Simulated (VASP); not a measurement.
# KI6 (Pm-3m) in VASP: single point with PBE

Aim: the single point of KI6 with PBE.

All numbers are computed with VASP 6.6.1; they aren't measurements. Logs are shortened: lines on timing, memory, paths and dates and some standing lists are left out, and cuts for length are marked.

**1. The cell of the first run**

It takes space group Pm-3m (No. 221, cubic). Conventional cell: a = 8.395 Å, b = 8.395 Å, c = 8.395 Å, α = 90.00°, β = 90.00°, γ = 90.00°. I (site symmetry 4mm) is surrounded by 1 I at 2.84 Å.

The cell was built by a generator and needn't be a form met in nature.

**2. Single point, PBE (species swapped into the CeB6 type (Pm-3m, No. 221))**

Input file INCAR:

```
ALGO = Fast ; EDIFF = 1E-6
ENCUT = 520 ; GGA = PE
ISIF = 2 ; ISMEAR = 0
LASPH = T ; LCHARG = F
LREAL = F ; LWAVE = F
NBANDS = 34 ; NELM = 100
PREC = Accurate ; SIGMA = 0.1
```

Input file KPOINTS:

```
k-points
0
Gamma
  4 4 4
```

Input file POSCAR:

```
KI6
1.0
    8.3946062847      0.0000000000      0.0000000000
    0.0000000000      8.3946062847      0.0000000000
    0.0000000000      0.0000000000      8.3946062847
K I
1 6
Direct
    0.5000000000      0.5000000000      0.5000000000
    0.0000000000      0.0000000000      0.3308490779
    0.0000000000      0.0000000000      0.6691509221
    0.3308490779      0.0000000000      0.0000000000
    0.6691509221      0.0000000000      0.0000000000
    0.0000000000      0.3308490779      0.0000000000
    0.0000000000      0.6691509221      0.0000000000
```

Potentials or basis: VASP PAW PBE potentials, release 64 (K_sv, I).

Command:

```sh
> cat potpaw_PBE.64/K_sv/POTCAR potpaw_PBE.64/I/POTCAR > POTCAR
> mpirun -np 1 vasp_std > vasp.out
```

OUTCAR:

```text
EDIFF = 1E-6
   ENCUT = 520
   GGA = PE
   ISIF = 2
   ISMEAR = 0
   LASPH = T
   LREAL = F
   NELM = 100
   PREC = Accurate

 ion  position               nearest neighbor table
   1  0.500  0.500  0.500-
   2  0.000  0.000  0.331-   3 2.84
   3  0.000  0.000  0.669-   2 2.84
   4  0.331  0.000  0.000-   5 2.84
   5  0.669  0.000  0.000-   4 2.84
   6  0.000  0.331  0.000-   7 2.84
   7  0.000  0.669  0.000-   6 2.84

  LATTYP: Found a simple cubic cell.
 ALAT       =     8.3946062847

  Lattice vectors:

 A1 = (   8.3946062847,   0.0000000000,   0.0000000000)
 A2 = (   0.0000000000,   8.3946062847,   0.0000000000)
 A3 = (   0.0000000000,   0.0000000000,   8.3946062847)

Analysis of symmetry for initial positions (statically):
=====================================================================
 Subroutine PRICEL returns:
 Original cell was already a primitive cell.

 Routine SETGRP: Setting up the symmetry group for a
 simple cubic supercell.

 Subroutine GETGRP returns: Found 48 space group operations
 (whereof 48 operations were pure point group operations)
 out of a pool of 48 trial point group operations.

The static configuration has the point symmetry O_h .

Analysis of symmetry for dynamics (positions and initial velocities):
=====================================================================
 Subroutine PRICEL returns:
 Original cell was already a primitive cell.

 Routine SETGRP: Setting up the symmetry group for a
 simple cubic supercell.

 Subroutine GETGRP returns: Found 48 space group operations
 (whereof 48 operations were pure point group operations)
 out of a pool of 48 trial point group operations.

The dynamic configuration has the point symmetry O_h .

 Subroutine INISYM returns: Found 48 space group operations
 (whereof 48 operations are pure point group operations),
 and found     1 'primitive' translations

----------------------------------------------------------------------------------------

                                     Primitive cell

  volume of cell :     591.5630

  direct lattice vectors                    reciprocal lattice vectors
     8.394606285  0.000000000  0.000000000     0.119124110  0.000000000  0.000000000
     0.000000000  8.394606285  0.000000000     0.000000000  0.119124110  0.000000000
     0.000000000  0.000000000  8.394606285     0.000000000  0.000000000  0.119124110

  length of vectors
     8.394606285  8.394606285  8.394606285     0.119124110  0.119124110  0.119124110

  position of ions in fractional coordinates (direct lattice)
     0.500000000  0.500000000  0.500000000
     0.000000000  0.000000000  0.330849078
     0.000000000  0.000000000  0.669150922
     0.330849078  0.000000000  0.000000000
     0.669150922  0.000000000  0.000000000
     0.000000000  0.330849078  0.000000000
     0.000000000  0.669150922  0.000000000

  ion indices of the primitive-cell ions
   primitive index   ion index
                 1           1
                 2           2
                 3           3
                 4           4
                 5           5
                 6           6
                 7           7

----------------------------------------------------------------------------------------

 KPOINTS: k-points

Automatic generation of k-mesh.
 Grid dimensions read from file:
 generate k-points for:    4    4    4

 Generating k-lattice:

  Cartesian coordinates                     Fractional coordinates (reciprocal lattice)
     0.029781027  0.000000000  0.000000000     0.250000000  0.000000000  0.000000000
     0.000000000  0.029781027  0.000000000     0.000000000  0.250000000  0.000000000
     0.000000000  0.000000000  0.029781027     0.000000000  0.000000000  0.250000000

  Length of vectors
     0.029781027  0.029781027  0.029781027

  Shift w.r.t. Gamma in fractional coordinates (k-lattice)
     0.000000000  0.000000000  0.000000000

 Subroutine IBZKPT returns following result:
 ===========================================

 Found     10 irreducible k-points:

 Following reciprocal coordinates:
            Coordinates               Weight
  0.000000  0.000000  0.000000      1.000000
  0.250000  0.000000  0.000000      6.000000
  0.500000  0.000000  0.000000      3.000000
  0.250000  0.250000  0.000000     12.000000
  0.500000  0.250000  0.000000     12.000000
  0.500000  0.500000  0.000000      3.000000
  0.250000  0.250000  0.250000      8.000000
  0.500000  0.250000  0.250000     12.000000
  0.500000  0.500000  0.250000      6.000000
  0.500000  0.500000  0.500000      1.000000
   k-points           NKPTS =     10   k-points in BZ     NKDIM =     10   number of bands    NBANDS=     34
   number of dos      NEDOS =    301   number of ions     NIONS =      7
   total plane-waves  NPLWV = 262144
   dimension x,y,z NGX =    64 NGY =   64 NGZ =   64
   dimension x,y,z NGXF=   128 NGYF=  128 NGZF=  128
   ions per type =               1   6
   NGX,Y,Z   is equivalent  to a cutoff of  12.67, 12.67, 12.67 a.u.
   NGXF,Y,Z  is equivalent  to a cutoff of  25.35, 25.35, 25.35 a.u.
 SYSTEM =  unknown system
   PREC   = accura    normal or accurate (medium, high low for compatibility)
   ISTART =      0    job   : 0-new  1-cont  2-samecut
   ICHARG =      2    charge: 1-file 2-atom 10-const
   ISPIN  =      1    spin polarized calculation?
   LNONCOLLINEAR =      F non collinear calculations
   LSORBIT =      F    spin-orbit coupling
   LASPH  =      T    aspherical Exc in radial PAW
   ENCUT  =  520.0 eV  38.22 Ry    6.18 a.u.  15.61 15.61 15.61*2*pi/ulx,y,z
   NELM   =    100;   NELMIN=  2; NELMDL= -5     # of ELM steps
   EDIFF  = 0.1E-05   stopping-criterion for ELM
   LREAL  =      F    real-space projection
   EDIFFG = 0.1E-04   stopping-criterion for IOM
   NSW    =      0    number of steps for IOM
   IBRION =     -1    ionic relax: 0-MD 1-quasi-New 2-CG
   NFREE  =      0    steps in history (QN), initial steepest desc. (CG)
   ISIF   =      2    stress and relaxation
   ISYM   =      2    0-nonsym 1-usesym 2-fastsym
   POTIM  = 0.5000    time-step for ionic-motion
   TEBEG  =    0.0;   TEEND  =   0.0 temperature during run
   PSTRESS=    0.0 pullay stress
   NELECT =      51.0000    total number of electrons
   NUPDOWN=      -1.0000    fix difference up-down
   EMIN   =  10.00;   EMAX   =-10.00  energy-range for DOS
   EFERMI =   0.00;   METHOD = LEGACY
   ISMEAR =     0;   SIGMA  =   0.10  broadening in eV -4-tet -1-fermi 0-gaus
   EFERMI_NEDOS =   21; number of points for ismear=-14 and -15
   IALGO  =     68    algorithm
   IMIX   =      4    mixing-type and parameters
     AMIX     =   0.40;   BMIX     =  1.00
     AMIX_MAG =   1.60;   BMIX_MAG =  1.00
  volume/ion in A,a.u.               =      84.51       570.29
  Fermi-wavevector in a.u.,A,eV,Ry     =   0.723210  1.366669  7.116296  0.523033
  Thomas-Fermi vector in A             =   1.813369
   LORBIT       =      0    0 simple, 1 ext, 2 COOP (PROOUT), +10 PAW based schemes
   GGA     = PE    functional components
   LHFCALC =     F    Hartree Fock is set to
   AEXX    =    0.0000 exact exchange contribution
   IVDW    =     0    specifies the selected vdW correction
   LEPSILON=     F    determine dielectric tensor
   LRPA    =     F    only Hartree local field effects (RPA)
 non-spin polarized calculation
 RMM-DIIS sequential band-by-band and
 Gauss-broadening in eV      SIGMA  =   0.10
  energy-cutoff  :      520.00
  volume of cell :      591.56
 maximum number of plane-waves:     15984
 NGX is ok and might be reduce to    64
   NGX = 31   NGY = 31   NGZ = 31

 number of electron      50.9999992 magnetization

 Free energy of the ion-electron system (eV)
  ---------------------------------------------------
  ext. energy  EPLUGINS =         0.00000000
  ---------------------------------------------------
  free energy    TOTEN  =       -10.87758612 eV

  energy without entropy =      -10.86912057  energy(sigma->0) =      -10.87335335

 E-fermi :  -0.6050     XC(G=0):  -4.9995

 val. band max:       -0.7375101089   @ k =   0.2500   0.2500   0.2500
 cond. band min:      -0.5418558208   @ k =   0.5000   0.2500   0.0000
 fundamental gap:      0.1956542882
 Fermi energy:        -0.6050152730

 k-point     1 :       0.0000    0.0000    0.0000
  band No.  band energies     occupation
      1     -33.6462      2.00000
      2     -17.0779      2.00000
      3     -17.0779      2.00000
      4     -17.0779      2.00000
      5     -13.7691      2.00000
      6     -13.4501      2.00000
[... 26 lines left out ...]
     33       3.7063      0.00000
     34       3.7097      0.00000

 k-point     2 :       0.2500    0.0000    0.0000
  band No.  band energies     occupation
      1     -33.6462      2.00000
      2     -17.0779      2.00000
      3     -17.0779      2.00000
      4     -17.0779      2.00000
      5     -13.7359      2.00000
      6     -13.4932      2.00000
[... 26 lines left out ...]
     33       3.6329      0.00000
     34       3.6333      0.00000

 k-point     3 :       0.5000    0.0000    0.0000
  band No.  band energies     occupation
      1     -33.6462      2.00000
      2     -17.0779      2.00000
      3     -17.0779      2.00000
      4     -17.0779      2.00000
      5     -13.6840      2.00000
      6     -13.5548      2.00000
[... 26 lines left out ...]
     33       3.5795      0.00000
     34       3.6584      0.00000

 k-point     4 :       0.2500    0.2500    0.0000
  band No.  band energies     occupation
      1     -33.6462      2.00000
      2     -17.0779      2.00000
      3     -17.0779      2.00000
      4     -17.0779      2.00000
      5     -13.7037      2.00000
      6     -13.5052      2.00000
[... 26 lines left out ...]
     33       3.5199      0.00000
     34       3.7910      0.00000

 k-point     5 :       0.5000    0.2500    0.0000
  band No.  band energies     occupation
      1     -33.6462      2.00000
      2     -17.0779      2.00000
      3     -17.0779      2.00000
      4     -17.0779      2.00000
      5     -13.6511      2.00000
      6     -13.5548      2.00000
[... 26 lines left out ...]
     33       3.6192      0.00000
     34       3.6463      0.00000

 k-point     6 :       0.5000    0.5000    0.0000
  band No.  band energies     occupation
      1     -33.6462      2.00000
      2     -17.0779      2.00000
      3     -17.0779      2.00000
      4     -17.0779      2.00000
      5     -13.5820      2.00000
      6     -13.5547      2.00000
[... 26 lines left out ...]
     33       3.3265      0.00000
     34       3.6575      0.00000

 k-point     7 :       0.2500    0.2500    0.2500
  band No.  band energies     occupation
      1     -33.6462      2.00000
      2     -17.0779      2.00000
      3     -17.0779      2.00000
      4     -17.0779      2.00000
      5     -13.6740      2.00000
      6     -13.5051      2.00000
[... 26 lines left out ...]
     33       3.6538      0.00000
     34       3.7655      0.00000

 k-point     8 :       0.5000    0.2500    0.2500
  band No.  band energies     occupation
      1     -33.6462      2.00000
      2     -17.0779      2.00000
      3     -17.0779      2.00000
      4     -17.0779      2.00000
      5     -13.6243      2.00000
      6     -13.5547      2.00000
[... 26 lines left out ...]
     33       3.6844      0.00000
     34       3.7080      0.00000

 k-point     9 :       0.5000    0.5000    0.2500
  band No.  band energies     occupation
      1     -33.6462      2.00000
      2     -17.0779      2.00000
      3     -17.0779      2.00000
      4     -17.0779      2.00000
      5     -13.5687      2.00000
      6     -13.5547      2.00000
[... 26 lines left out ...]
     33       3.4588      0.00000
     34       3.7168      0.00000

 k-point    10 :       0.5000    0.5000    0.5000
  band No.  band energies     occupation
      1     -33.6462      2.00000
      2     -17.0780      2.00000
      3     -17.0780      2.00000
      4     -17.0780      2.00000
      5     -13.5547      2.00000
      6     -13.5547      2.00000
[... 26 lines left out ...]
     33       3.5354      0.00000
     34       3.5363      0.00000

------------------------ aborting loop because EDIFF is reached ----------------------------------------

  FORCE on cell =-STRESS in cart. coord.  units (eV):
  Direction    XX          YY          ZZ          XY          YZ          ZX
  --------------------------------------------------------------------------------------
  -------------------------------------------------------------------------------------
  Total       -0.0669247     -0.0669247     -0.0669247      0.0000000      0.0000000      0.0000000
  in kB       -0.1812575     -0.1812575     -0.1812575      0.0000000      0.0000000      0.0000000
  external PRESSURE =      -0.1812575 kB  Pullay stress =       0.0000000 kB

 VOLUME and BASIS-vectors are now :
 -----------------------------------------------------------------------------
  energy-cutoff  :      520.00
  volume of cell :      591.56
      direct lattice vectors                 reciprocal lattice vectors
     8.394606285  0.000000000  0.000000000     0.119124110  0.000000000  0.000000000
     0.000000000  8.394606285  0.000000000     0.000000000  0.119124110  0.000000000
     0.000000000  0.000000000  8.394606285     0.000000000  0.000000000  0.119124110

 POSITION                                       TOTAL-FORCE (eV/Angst)
 -----------------------------------------------------------------------------------
      4.19730      4.19730      4.19730         0.000000      0.000000      0.000000
      0.00000      0.00000      2.77735         0.000000      0.000000      0.039244
      0.00000      0.00000      5.61726        -0.000000      0.000000     -0.039244
      2.77735      0.00000      0.00000         0.039244      0.000000      0.000000
      5.61726      0.00000      0.00000        -0.039244      0.000000      0.000000
      0.00000      2.77735      0.00000         0.000000      0.039244      0.000000
      0.00000      5.61726      0.00000        -0.000000     -0.039244      0.000000
 -----------------------------------------------------------------------------------
    total drift:                                0.000000     -0.000000     -0.000000

  FREE ENERGIE OF THE ION-ELECTRON SYSTEM (eV)
  ---------------------------------------------------
  free  energy   TOTEN  =       -10.8775861242 eV

  energy  without entropy=      -10.8691205743  energy(sigma->0) =      -10.87335335
```

Run time: 4.1 min. Hardware: 1 thread of Intel Xeon Platinum 8488C (Sapphire Rapids), shared host; peak memory 0.66 GiB.

Results:

```
Free energy            : -10.8776 eV
Pressure               : 0.0 GPa
Largest force          : 0.039 eV/Å
Band gap on the k mesh : none (metal or under the smearing width)
```

Forces on the atoms (eV/Å):
```
K    0.000  0.000  0.000
I    0.000  0.000  0.039
I    0.000  0.000 -0.039
I    0.039  0.000  0.000
I   -0.039  0.000  0.000
I    0.000  0.039  0.000
I    0.000 -0.039  0.000
```

Levels at points of the mesh, in eV from the Fermi level:
```
           k point  band 21  band 22  band 23  band 24  band 25  band 26  band 27  band 28  band 29  band 30
(0.00, 0.00, 0.00)    -1.83    -1.83    -0.26    -0.26    -0.26     0.58     0.58     0.58     1.53     3.84
(0.50, 0.00, 0.00)    -1.18    -1.18    -0.80    -0.80    -0.26     0.58     0.72     0.72     1.81     3.06
(0.50, 0.50, 0.00)    -0.99    -0.99    -0.88    -0.80    -0.80    -0.23     0.82     1.44     1.90     3.54
(0.50, 0.50, 0.50)    -1.09    -1.09    -1.09    -0.89    -0.89    -0.89     1.44     1.44     1.86     3.82
```

Caveat: an odd number of electrons without spin polarisation forces a metal; a magnetic or distorted state may lie lower.
